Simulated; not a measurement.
An input:

```yaml
crystal:
  lattice:
    - [0.0, 2.2227532329, 2.2227532329]
    - [2.2227532329, 0.0, 2.2227532329]
    - [2.2227532329, 2.2227532329, 0.0]
  atoms:
    - { symbol: Co, position: [0.0, 0.0, 0.0], spin: -1.459, spin_axis: [0, 0, 1] }
    - { symbol: Co, position: [0.5, 0.5, 0.5], spin: -1.459, spin_axis: [0, 0, 1] }
hamiltonian:
  xc: lda
  pseudopotentials:
    kind: paw_fr
    paw:
      Co: "pseudopotentials/Co.paw"
basis:
  ecutwfc: 420
  fft_grid_basis: typed
kpoints:
  mp_grid: { grid: [12, 12, 12], shift: [0, 0, 0] }
magnetization:
  noncollinear: true
  spin_orbit: true
scf:
  occupations: { method: fermi_dirac, width: 0.05 }
```

Output

```
Warning: the record states the generating functional pbe (its physics header spells it `PBE`), which answers neither for hamiltonian.xc's functional nor for the lda family's — results may be inconsistent (PPs are generated against a specific XC)
Engine: dft, x86_64-unknown-linux-gnu
Pseudopotentials: kind: paw_fr
Pseudopotential: Co, paw_fr, valence charge 17, recommended cutoff 420 eV (normal) 
Functional definition: SPW92
  exchange = slater_x
  correlation = pw_c
Crystal: 2 atoms, lattice volume = 21.964 Å³
Basis set: ecut = 420 eV, 411 PW (Γ)
Bands: 42, of which v1, the nominal top of the filled ones, is band 34 counted from 1 (33 counted from 0)
Symmetry: 16 space group operations + 16 with time reversal
Magnetic group: BNS 123.345 (UNI 1005), of the structure as read, at distance tolerance 2.8e-5 Å
k-points: 163 of 1728 (time reversal used)
Projection manifold: j_resolved (fully-relativistic pseudo-atomic orbitals)
Non-local potential: Co, projectors of the file, l = 0: 3, l = 1: 4, l = 2: 6, l = 3: 2
PAW form: soft (Blöchl's): semilocal exchange-correlation on the pseudo side does not see the compensation charge
PAW frozen core: Co, regenerated for the run's functional, and the local potential with it (the file was generated under x = pbe(κ = 0.804, μ = 0.2195149727645171), c = pbe(β = 0.06672455060314922))
PAW one-centre angular grid: Co, 590 points (default); XC on 64 Gauss nodes
Initial density: superposition of atomic densities (chi_scale 0.1, normalization cell)
Starting moments: Σ|m| = 2.918 μB on 2 of 2 sites
Initial wavefunctions: pseudopotential atomic-orbital guess
Functional: x = slater, c = lda
iter 1 solved again at ethr=1.68e-4 eV; its pass at ethr=3.10e-3 eV (dr2=5.71e-2 eV) is discarded
SCF iter   1: F=—  HF=-10124.144674 eV  |F-HF|=—  |Δ(HF+E_count)|=         —  Δρ=6.13e-2  dr2=5.74e-2  dr2_m=1.90e-1  ethr=1.68e-4  |M|=2.82e0 ∫|m|=2.83e0 μB  |m|>n=0.0e0 m-floor=0.0e0 τ_xc=0.0e0  β_m=1.00  ⟨swp⟩=1.2  Hψ=41562  notcnv=0
spin=Noncollinear: Kerker preconditioning applied to the charge; magnetization (m_x, m_y, m_z) channels mix plain (no charge-response kernel on spin).
SCF iter   2: F=—  HF=-10124.136429 eV  |F-HF|=—  |Δ(HF+E_count)|=   8.25e-3  Δρ=1.71e-2  dr2=3.76e-2  dr2_m=6.17e-3  ethr=1.68e-4  |M|=2.83e0 ∫|m|=2.87e0 μB  |m|>n=0.0e0 m-floor=0.0e0 τ_xc=4.8e-20  β_m=1.00  ⟨swp⟩=2.3  Hψ=13647  notcnv=0  defer=1
SCF iter   3: F=—  HF=-10124.167206 eV  |F-HF|=—  |Δ(HF+E_count)|=   3.08e-2  Δρ=9.55e-3  dr2=1.30e-2  dr2_m=1.09e-3  ethr=1.10e-4  |M|=2.84e0 ∫|m|=2.89e0 μB  |m|>n=0.0e0 m-floor=0.0e0 τ_xc=8.3e-20  β_m=1.00  ⟨swp⟩=2.1  Hψ=13710  notcnv=0  defer=1
SCF iter   4: F=—  HF=-10124.193018 eV  |F-HF|=—  |Δ(HF+E_count)|=   2.58e-2  Δρ=4.29e-3  dr2=2.94e-3  dr2_m=9.43e-4  ethr=3.84e-5  |M|=2.86e0 ∫|m|=2.92e0 μB  |m|>n=0.0e0 m-floor=0.0e0 τ_xc=1.1e-19  β_m=1.00  ⟨swp⟩=2.1  Hψ=9624  notcnv=0  defer=3
SCF iter   5: F=—  HF=-10124.207160 eV  |F-HF|=—  |Δ(HF+E_count)|=   1.41e-2  Δρ=2.99e-3  dr2=6.15e-5  dr2_m=4.61e-4  ethr=8.64e-6  |M|=2.88e0 ∫|m|=2.94e0 μB  |m|>n=0.0e0 m-floor=0.0e0 τ_xc=1.3e-19  β_m=1.00  ⟨swp⟩=2.0  Hψ=13005  notcnv=0  defer=3
SCF iter   6: F=—  HF=-10124.217504 eV  |F-HF|=—  |Δ(HF+E_count)|=   1.03e-2  Δρ=2.68e-3  dr2=2.09e-4  dr2_m=3.67e-4  ethr=1.81e-7  |M|=2.90e0 ∫|m|=2.95e0 μB  |m|>n=0.0e0 m-floor=0.0e0 τ_xc=1.4e-19  β_m=1.00  ⟨swp⟩=2.4  Hψ=13534  notcnv=0  defer=4
SCF iter   7: F=—  HF=-10124.223720 eV  |F-HF|=—  |Δ(HF+E_count)|=   6.22e-3  Δρ=2.23e-3  dr2=1.21e-4  dr2_m=2.53e-4  ethr=1.81e-7  |M|=2.91e0 ∫|m|=2.97e0 μB  |m|>n=0.0e0 m-floor=0.0e0 τ_xc=1.5e-19  β_m=1.00  ⟨swp⟩=2.0  Hψ=13198  notcnv=0  defer=4
SCF iter   8: F=—  HF=-10124.227096 eV  |F-HF|=—  |Δ(HF+E_count)|=   3.38e-3  Δρ=1.74e-3  dr2=3.08e-5  dr2_m=1.54e-4  ethr=1.81e-7  |M|=2.92e0 ∫|m|=2.98e0 μB  |m|>n=0.0e0 m-floor=0.0e0 τ_xc=1.6e-19  β_m=0.30  ⟨swp⟩=2.0  Hψ=12347  notcnv=0  defer=5
Mixer restart at iter 8: flushing history
spin-set hold released at iteration 8 (site moments contracting): the magnetisation degrees of freedom join the quasi-Newton model from the next iteration; the mixer history was flushed
SCF iter   9: F=—  HF=-10124.229519 eV  |F-HF|=—  |Δ(HF+E_count)|=   2.42e-3  Δρ=2.59e-3  dr2=2.01e-5  dr2_m=3.37e-4  ethr=9.07e-8  |M|=2.93e0 ∫|m|=2.99e0 μB  |m|>n=0.0e0 m-floor=0.0e0 τ_xc=1.6e-19  β_m=0.56  ⟨swp⟩=2.0  Hψ=12305  notcnv=0  defer=6
SCF iter  10: F=—  HF=-10124.232270 eV  |F-HF|=—  |Δ(HF+E_count)|=   2.75e-3  Δρ=2.89e-3  dr2=1.06e-5  dr2_m=4.21e-4  ethr=5.93e-8  |M|=2.96e0 ∫|m|=3.02e0 μB  |m|>n=0.0e0 m-floor=0.0e0 τ_xc=1.7e-19  β_m=0.82  ⟨swp⟩=3.0  Hψ=14231  notcnv=0  defer=7
SCF iter  11: F=—  HF=-10124.232377 eV  |F-HF|=—  |Δ(HF+E_count)|=   1.07e-4  Δρ=9.79e-4  dr2=1.00e-4  dr2_m=1.35e-6  ethr=3.13e-8  |M|=2.97e0 ∫|m|=3.03e0 μB  |m|>n=0.0e0 m-floor=0.0e0 τ_xc=1.7e-19  β_m=0.62  ⟨swp⟩=3.0  Hψ=13664  notcnv=0  defer=7
SCF iter  12: F=—  HF=-10124.232351 eV  |F-HF|=—  |Δ(HF+E_count)|=   2.56e-5  Δρ=2.80e-4  dr2=8.01e-6  dr2_m=7.42e-7  ethr=3.13e-8  |M|=2.97e0 ∫|m|=3.03e0 μB  |m|>n=0.0e0 m-floor=0.0e0 τ_xc=1.7e-19  β_m=0.54  ⟨swp⟩=2.5  Hψ=12797  notcnv=0  defer=7
SCF iter  13: F=—  HF=-10124.232349 eV  |F-HF|=—  |Δ(HF+E_count)|=   1.90e-6  Δρ=6.87e-5  dr2=4.45e-7  dr2_m=1.24e-7  ethr=2.36e-8  |M|=2.97e0 ∫|m|=3.03e0 μB  |m|>n=0.0e0 m-floor=0.0e0 τ_xc=1.7e-19  β_m=0.77  ⟨swp⟩=2.0  Hψ=9494  notcnv=0  defer=8
iter 14 met the thresholds in force, and the SCF goes on: an eigenvalue changes by 0.54 meV, over its tolerance of 0.50 meV (output.eigenvalues, Limitations)
SCF iter  14: F=-10124.232349 eV  HF=-10124.232349 eV  |F-HF|=1.69e-8  |Δ(HF+E_count)|=   1.68e-8  Δρ=1.16e-5  dr2=1.73e-8  dr2_m=3.14e-9  ethr=2.94e-10  |M|=2.97e0 ∫|m|=3.03e0 μB  |m|>n=0.0e0 m-floor=0.0e0 τ_xc=1.7e-19  β_m=0.82  ⟨swp⟩=1.0  Hψ=19811  notcnv=0
SCF iter  15: F=-10124.232349 eV  HF=-10124.232349 eV  |F-HF|=1.64e-10  |Δ(HF+E_count)|=   2.52e-9  Δρ=1.25e-6  dr2=3.24e-10  dr2_m=5.11e-12  ethr=5.09e-11  |M|=2.97e0 ∫|m|=3.03e0 μB  |m|>n=0.0e0 m-floor=0.0e0 τ_xc=1.8e-19  ⟨swp⟩=1.0  Hψ=17040  notcnv=0
SCF 1 converged in 15 iterations: F = -10124.232349 eV  dr2 = 3.24e-10
SCF converged after 15 iterations
an eigenvalue changed by more than its tolerance at an iteration that met the thresholds in force, so the SCF went on 1 time: the last check found none over its tolerance
Magnetization: |M| = 2.9718 μB,  M = (+0.0000, -0.0000, -2.9718) μB
Absolute magnetization: 3.0348 μB (∫|m|, with the PAW one-centre terms)
  site 0: m = (+0.0000, +0.0000, -1.4681) μB, |m| = 1.4681 μB  (R = 0.92 Å)
  site 1: m = (+0.0000, +0.0000, -1.4681) μB, |m| = 1.4681 μB  (R = 0.92 Å)
Free energy (F): -10124.232349 eV
Harris-Foulkes:  -10124.232349 eV  (|F-HF|=1.64e-10)
Internal energy: -10124.208433 eV  (E = F + TS)
E sigma→0 (E₀):  -10124.220391 eV
Entropy (-TS):   -0.023917 eV (-11.958 meV/atom)
Fermi energy:    18.192976 eV
--- Per-component energies (eV) ---
  E_band       = -503.143135
  E_kinetic    = 915.245437
  E_local      = -5909.765974  (includes V_loc(G=0)·N_el)
  E_nonlocal   = 926.446133
  E_hartree    = 2483.077037
  E_xc         = -315.702313
  E_vxc        = -409.861497  (∫ρ·V_xc dr)
  E_paw        = -2912.285789  (= ΣΔE_a)
  E_vpaw       = -991.362499  (= ΣTr[D̂ρ^β])
  E_aug_tail   = 0.000054  (compensation charges beyond the density's cutoff)
  E_ewald      = -5312.063578
  E_core_change = 0.840561  (= ΣΔE_core)
  E_smearing   = -0.023917  (= −TS)
  E_closure    = 0.000000  (closes the sum)
  Σ components = -10124.232349   (vs F -10124.232349, Δ=0.00e0)
```

Launched by

```sh
dft run input.yaml --threads 2 --pin off --max-ram 5120MiB --backend cpu --events-out ev --progress --plain --runs-dir out
```

On 2 threads of Intel(R) Xeon(R) Platinum 8488C (Sapphire Rapids) (shared host) this took about 31 s of wall time and 60 s of CPU time.
